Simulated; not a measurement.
The calculation used an electronic-structure code, DFT PBE, scalar-relativistic, plane waves, PAW. All cells share a 420 eV cutoff and Γ-centred k meshes spaced about 0.3 Å⁻¹ or finer (0.25 for metals, 2π included). No spin polarisation.

Temperature and zero-point effects are left out.

Two relaxed structures of WF3:

1.

```xyz
8
Lattice="6.4328 0.0000 0.0000 0.0000 2.6561 0.0000 -3.1794 0.0000 6.9851" Properties=species:S:1:pos:R:3 pbc="T T T"
W     0.4748    1.9921    1.0966
W     2.7786    0.6640    5.8885
F     1.9323    0.6640    1.9767
F    -1.6183    0.6640    6.6515
F     1.3211    1.9921    5.0084
F     3.7736    1.9921    4.6642
F    -0.5202    0.6640    2.3209
F     4.8717    1.9921    0.3336
```

2.

```xyz
4
Lattice="-1.3374 2.0427 5.9700 1.3374 -2.0427 5.9700 1.3374 2.0427 -5.9700" Properties=species:S:1:pos:R:3 pbc="T T T"
W     0.0000    2.0427    0.0000
F     0.0000    0.0000    0.0000
F     0.0000    2.0427    1.8695
F     1.3374    0.0000    4.1005
```

Question: Which is lower in energy, and by how much?

Answer: Cell 2 is lower, by 87 meV/atom. Cell 1 has space group P2_1/m (No. 11), 14.9 Å³/atom and no gap on its mesh; cell 2 has space group Immm (No. 71), 16.3 Å³/atom and no gap. Counting F atoms around W (those within 1.25 times the shortest such distance or 1.15 times the sum of covalent radii, 1.27 where that leaves under three; a plus sign parts nearer from farther groups), cell 1 has W 7 and cell 2 has W 2+2. Both come from trial cells of a structure search, whose lowest cell (C2/m, 14.0 Å³/atom) lies 147 meV/atom below the lower of the two.

Weakly bound directions are ill-defined at this level, which has no dispersion term (P2_1/m, Immm), and this can change margins and order among such cells. Spin–orbit coupling, which can matter for W, is left out. In Immm an odd number of electrons in the primitive cell allows no gap without spin; a larger cell or a magnetic state could open one. A magnetic state wasn't ruled out in cells without spin, among them P2_1/m. Cells relaxed within their symmetry can be saddle points. Some candidate types were left out of the draw beforehand, so a known form may be missing.

Timing: 3 of the runs behind this (PBE cell relaxation; inputs of 4 to 8 atoms) took 40 s to 5.1 min of wall time each, on one thread of Intel Xeon 6975P-C (Granite Rapids). Launch command: `dft run input.yaml --threads 1 --pin off --max-ram 2560MiB --backend cpu --events-out ev --progress --plain --runs-dir out`. The hosts were shared, so the times are rough. The program was a development build.
